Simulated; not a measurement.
YS: pressure and energy above given cell as volume ratio varies

Plane-wave density functional theory, PAW datasets, Gaussian smearing 0.05 eV: equation of state, the given cell scaled in volume with shape and atoms relaxed at each volume. The results are calculated, by an electronic-structure code.

The cell before it is scaled or strained (space group Pm-3m, No. 221):
```
CELL_PARAMETERS angstrom
3.40530 0.00000 0.00000
0.00000 3.40530 0.00000
0.00000 0.00000 3.40530
ATOMIC_POSITIONS crystal
Y 0.00000 0.00000 0.00000
S 0.50000 0.50000 0.50000
```

Settings of every row: paw set soft_2; functional r2SCAN; spin treatment none; moment partition spheres; spin axis none; wave cutoff 500 eV; k mesh 10x10x10; symmetry use detected.

Atom hubbard u: 0 on all atoms.

Limits: the cell comes from a prototype or a list of computed structures and needn't be the stable phase.

| row | volume ratio | V (Å³/atom) | pressure (GPa) | energy above given cell (meV per atom) |
| --- | --- | --- | --- | --- |
| 1 | 0.96 | 18.954 | 4.16 | 9.61 |
| 2 | 0.98 | 19.349 | 1.923 | 2.19 |
| 3 | 1 | 19.744 | -0.092 | 0 |
| 4 | 1.02 | 20.139 | -1.907 | 2.51 |
| 5 | 1.04 | 20.534 | ? | ? |
| 6 | 1.07 | 21.126 | -5.696 | 26.45 |

Question: what pressure and energy above given cell should row 5 give?

Worked fit of pressure. Take u = (V_r/V)^(2/3) − 1 with V_r = 19.744 Å³ an atom, which is twice the finite (Eulerian) strain; such expansions in the strain, on which the Birch-Murnaghan equation of state is built, carry the rest volume and the bulk modulus. The shown rows have u = 0.0276, 0.01356, 0, -0.01312, -0.0441. Least squares give pressure = −0.0905 + 143.607 × u + 374.46 × u² GPa; a straight line predicts inner rows, each left out in turn, worse (root mean square 0.23 against 0.0044 GPa). The rows lie off it by 0.002, -0.003, -0.002, 0.003, -0.001. The pressure vanishes at u = 0.0006, or V = 19.73 Å³ an atom, and there the bulk modulus with shape and atoms relaxed is B = −V dP/dV = (2/3)(1 + u) dP/du = 96.1 GPa. The withheld row has u = -0.02582, so the fit gives −0.0905 + 143.607 × (-0.02582) + 374.46 × (-0.02582)² = -3.549 GPa.

The calculation gave -3.542 GPa. The fit lies 0.007 GPa (0.071 % of the column's range) below it; its largest miss of a shown row is 0.003 GPa.

Worked fit of energy above given cell. Take u = (V_r/V)^(2/3) − 1 with V_r = 19.744 Å³ an atom, which is twice the finite (Eulerian) strain; such expansions in the strain, on which the Birch-Murnaghan equation of state is built, carry the rest volume and the bulk modulus. The shown rows have u = 0.0276, 0.01356, 0, -0.01312, -0.0441. Least squares give energy above given cell = 0.002 − 16.93 × u + 13216.5 × u² meV per atom; a straight line predicts inner rows, each left out in turn, worse (root mean square 8.2 against 0.016 meV per atom). The rows lie off it by 0.01, -0.01, 0.00, 0.01, 0.00. Its lowest point lies at u = 0.0006, or V = 19.73 Å³ an atom, and the curvature there gives the bulk modulus with shape and atoms relaxed, B = (4/9)(1 + u)² E″(u)/V = 95.5 GPa. The withheld row has u = -0.02582, so the fit gives 0.002 − 16.93 × (-0.02582) + 13216.5 × (-0.02582)² = 9.25 meV per atom.

The calculation gave 9.27 meV per atom. The fit lies 0.02 meV per atom (0.076 % of the column's range) below it; its largest miss of a shown row is 0.01 meV per atom.

Time and hardware: 6 of the runs behind this (r2SCAN single point; inputs of 2 atoms) needed 2.2 to 10 s of wall time each (median 2.4 s), on 2 threads of Arm Neoverse V2. Launch command: `dft run input.yaml --threads 2 --pin off --max-ram 2662MiB --backend cpu --events-out ev --progress --plain --runs-dir out`. The hosts were shared, and the program was a development build.
